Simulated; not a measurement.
## Zn started on a Be site next to Be started in the widest void in zincblende BeSe, 65 atoms, charge +2

All numbers come from an electronic-structure code (PAW, plane waves, no spin–orbit coupling) at the single k point (¼, ¼, ¼) without its symmetry partners. The atoms were relaxed with PBEsol in a fixed cell; other functionals are single points on those atoms unless said otherwise. The valence top and gap of the host come from its small cell on a dense mesh, with the band extrema sought between the mesh points, lined up by the mean potential, PBEsol gap 2.47 eV, HSE06 gap 3.44 eV. The charge correction uses an assumed dielectric constant of 7.

Cell: a = 10.258 Å, b = 10.258 Å, c = 10.258 Å, α = 90.00°, β = 90.00°, γ = 90.00°.

Nearest atoms after relaxation, from the placed atom (for vacancies from the middle of the vacant sites): Se at 2.29 Å, Se at 2.42 Å, Se at 2.42 Å, Se at 2.42 Å, Be at 2.46 Å, Be at 3.53 Å, Be at 3.53 Å, Be at 3.53 Å.

Chemical potentials μ are those of reference phases of the elements at zero temperature by the same functional (the usual solids, diamond for C, grey Sn, and the molecules H2, N2, O2, F2, Cl2, Br2 and S8).

```tsv
functional	E(defect) − E(host) − Σ nμ + q·E_VBM (eV)	monopole (eV)	alignment (eV)	formation energy at E_F = VBM (eV)	moment (μB)	wall time, shared host
PBEsol	0.10	1.14	0.15	1.39	0 (no spin)	9.3 s on NVIDIA GB300 (relaxation)
HSE06	-0.60	1.14	0.17	0.71	0 (no spin)	37 s on NVIDIA GB300
```

How does the monopole term follow by hand for this cubic cell?

q²·α·e²/(4πε₀)/(2εL) with the Madelung constant α = 2.837 and e²/4πε₀ = 14.40 eV·Å: 4 × 2.837 × 14.40 / (2 × 7 × 10.258) = 1.14 eV.

HSE06 one-electron levels near the gap (the ten most localised at most), from the host's valence top, not corrected for the charge's images:

| level (eV) | spin | filling | atoms sharing it | element of the atom with most weight |
| --- | --- | --- | --- | --- |
| -0.13 | both | 2.00 | 50.0 | spread |
| -0.13 | both | 2.00 | 50.0 | spread |
| 3.21 | both | 0.00 | 11.9 | Be |

All elements are taken at their own reference at once; growth conditions shift these energies, within the limits that competing phases set.

One k point and a cell of this size can leave errors of several tenths of an eV in such numbers.
